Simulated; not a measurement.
# HfTe2: the cost of one run

Program: an electronic-structure code. Level of theory: reference: DFT, PBE, plane waves, PAW. These are calculated values, not measurements.

9 further runs of the same task are left out: 2 for a known fault of the program, 7 that didn't finish.

## Step 1: The structure to begin with

It takes space group P-3m1 (No. 164, trigonal). Conventional cell: a = 3.974 Å, b = 3.974 Å, c = 6.760 Å, α = 90.00°, β = 90.00°, γ = 120.00°. Hf (site symmetry -3m) is surrounded by 6 Te at 2.88 Å. Te (site symmetry 3m) is surrounded by 3 Hf at 2.88 Å.

Structure file:

```cif
data_structure
_symmetry_space_group_name_H-M 'P 1'
_symmetry_Int_Tables_number 1
_cell_length_a 3.9743
_cell_length_b 3.9743
_cell_length_c 6.7601
_cell_angle_alpha 90.000
_cell_angle_beta 90.000
_cell_angle_gamma 120.000
_cell_volume 92.47
loop_
_atom_site_label
_atom_site_type_symbol
_atom_site_fract_x
_atom_site_fract_y
_atom_site_fract_z
_atom_site_occupancy
Hf1 Hf 0.00000 0.00000 0.00000 1
Te1 Te 0.33333 0.66667 0.25810 1
Te2 Te 0.66667 0.33333 0.74190 1
```

## Step 2: The reference run

input.yaml reads:

```yaml
crystal:
  lattice:
    - [3.974306541, 0.0, 0.0]
    - [-1.9871532705, 3.4418504269, 0.0]
    - [0.0, 0.0, 6.760078135]
  atoms:
    - { symbol: Hf, position: [0.0, 0.0, 0.0] }
    - { symbol: Te, position: [0.3333333333, 0.6666666667, 0.2580955092] }
    - { symbol: Te, position: [0.6666666667, 0.3333333333, 0.7419044908] }
kpoints:
  mp_grid: { grid: [6, 6, 4] }
hamiltonian:
  xc: pbe
scf:
  occupations: { method: fermi_dirac, width: 0.02 }
  n_extra_bands: 4
output:
  forces: true
  stress: true
  eigenvalues: true
  write_density: true
  write_potential: true
  elf: true
  volumetric_format: npy
```

On the command line:

```console
$ dft run input.yaml --threads 4 --pin off --max-ram 3686MiB --backend cpu --events-out ev --progress --plain --runs-dir out
```

What time and memory should one allow on 4 threads of Arm Neoverse V2, shared host?

About 1.4 s, with a peak of 0.44 GiB.
